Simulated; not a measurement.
## K3Te: rattling a relaxed structure

Method: DFT PBE, scalar-relativistic, plane waves, PAW. Settings: cutoff 420 eV, Γ-centred mesh 8×8×8 on the computed 4-atom cell, Gaussian smearing of 0.10 eV; no spin polarisation.

The cell below (4 atoms, Pm-3m (No. 221)) is relaxed within its symmetry. It is a trial structure, and others of K3Te can lie lower.

```yaml
crystal:
  lattice:
    - [6.81456, 0.00000, 0.00000]
    - [0.00000, 6.81456, 0.00000]
    - [0.00000, 0.00000, 6.81456]
  atoms:
    - { symbol: K, position: [0.50000, 0.00000, 0.00000] }
    - { symbol: K, position: [0.00000, 0.50000, 0.00000] }
    - { symbol: K, position: [0.00000, 0.00000, 0.50000] }
    - { symbol: Te, position: [0.00000, 0.00000, 0.00000] }
```

For the test a repeat of it with 8 atoms was strained at random by about 1.5 %, the atoms were moved at random (σ = 0.15 Å), and all was relaxed without symmetry on a coarse k mesh with 0.1 eV smearing.

The k mesh leaves about 4 meV/atom of noise in metals. Spin–orbit coupling is left out.

Question: Is the structure stable against such a distortion?

Answer: It returns to Pm-3m (No. 221), within 1 meV/atom of the start's energy. So it is a local minimum, stable against the distortions that fit this cell and this draw; softer or longer ones aren't excluded.

Cost: 3 runs of about 9.3 core-minutes in all, on Arm Neoverse V1 (shared hosts).